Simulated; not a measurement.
Level of theory: DFT PBE, scalar-relativistic, plane waves, PAW. All cells share a 420 eV cutoff and Γ-centred k meshes spaced at most about 0.3 Å⁻¹ (about 0.25 or finer for metals, 2π included). No spin polarisation.

All energies are static (0 K, no zero-point motion).

Question: Order these relaxed structures of Ti₃W₂ by energy, lowest first, with the energy over the lowest of them.
A.

Space group P-3m1 (No. 164). a = 4.591 Å, b = 4.591 Å, c = 5.116 Å, α = 90.00°, β = 90.00°, γ = 120.00°
```
atom  site  symmetry       x       y       z
  Ti    1a      -3m. 0.0000  0.0000  0.0000
  Ti    2d       3m. 0.3333  0.6667  0.6299
   W    2d       3m. 0.3333  0.6667  0.1130
```

B.

Space group R-3m:H (No. 166). a = 2.843 Å, b = 2.843 Å, c = 35.866 Å, α = 90.00°, β = 90.00°, γ = 120.00°
```
atom  site  symmetry       x       y       z
  Ti    6c        3m  0.0000  0.0000  0.8006
  Ti    3a       -3m  0.0000  0.0000  0.0000
   W    6c        3m  0.6667  0.3333  0.9333
```

Answer: B (0 meV/atom), A (200 meV/atom). Counting all near atoms (those within 1.25 times the shortest distance at each site; a plus sign parts nearer from farther groups; a slash parts the counts of unlike sites): B has Ti 12, W 12; A has Ti 2+6/6+6, W 11. Both come from invented guesses. Even the lowest of the cells shown lies +0.23 eV/atom against the elements.

These runs have no spin–orbit coupling, which can matter for W. Cells relaxed within their symmetry can be saddle points. Some candidate types were left out of the draw beforehand, so a known form may be missing.
